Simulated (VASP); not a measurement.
**GaSb: single point with r2SCAN**

**Measured values to compare with.**

A printed reference work, data compilation reports, for a bulk crystal of GaSb at 4.2 K: band gap 0.811 eV (direct).

GaSb:

```
Ga Sb
1.0
     0.00000    3.05412    3.05412
     3.05412    0.00000    3.05412
     3.05412    3.05412    0.00000
Ga Sb
1 1
Direct
  0.00000 0.00000 0.00000
  0.25000 0.25000 0.25000
```

```yaml
Program: VASP 6.6.1
Task: single point
Functional: r2SCAN
Potentials_or_basis: VASP PAW PBE potentials, release 64 (Ga_d, Sb)
Cutoff: 550 eV
k_mesh: 5 × 5 × 5
Occupations: fermi-dirac, width 0.1 eV
Spin: no spin polarisation
```

- Pressure: 0.8 GPa
- Band gap on the k mesh: 0.49 eV

Levels at points of the mesh, in eV from the valence-band top:
| k point | band 5 | band 6 | band 7 | band 8 | band 9 | band 10 | band 11 | band 12 | band 13 | band 14 |
| --- | --- | --- | --- | --- | --- | --- | --- | --- | --- | --- |
| (0.00, 0.00, 0.00) | -15.47 | -11.97 | 0.00 | 0.00 | 0.00 | 0.49 | 2.97 | 2.97 | 2.97 | 6.35 |

It took 45 s on 1 thread of Intel(R) Xeon(R) Processor (Emerald Rapids) (shared host), peak memory 0.22 GiB.

Measured gap of GaSb: 0.811 eV (direct; 4.2 K; a printed reference work, data compilation). This calculation gives 0.49 eV (-0.33 eV). Spin-orbit coupling on Ga, Sb is left out. The value is that of r2SCAN on a finite k mesh, which can miss the band edges, without temperature or zero-point motion.

Caveat: semilocal functionals underestimate gaps, and a narrow one can read as zero; the PAW data sets were made with another functional, which shifts forces and pressure a little; spin-orbit coupling is left out, which moves the levels of the heavy elements; an odd mesh through Γ misses points on the zone boundary, where band edges can lie.
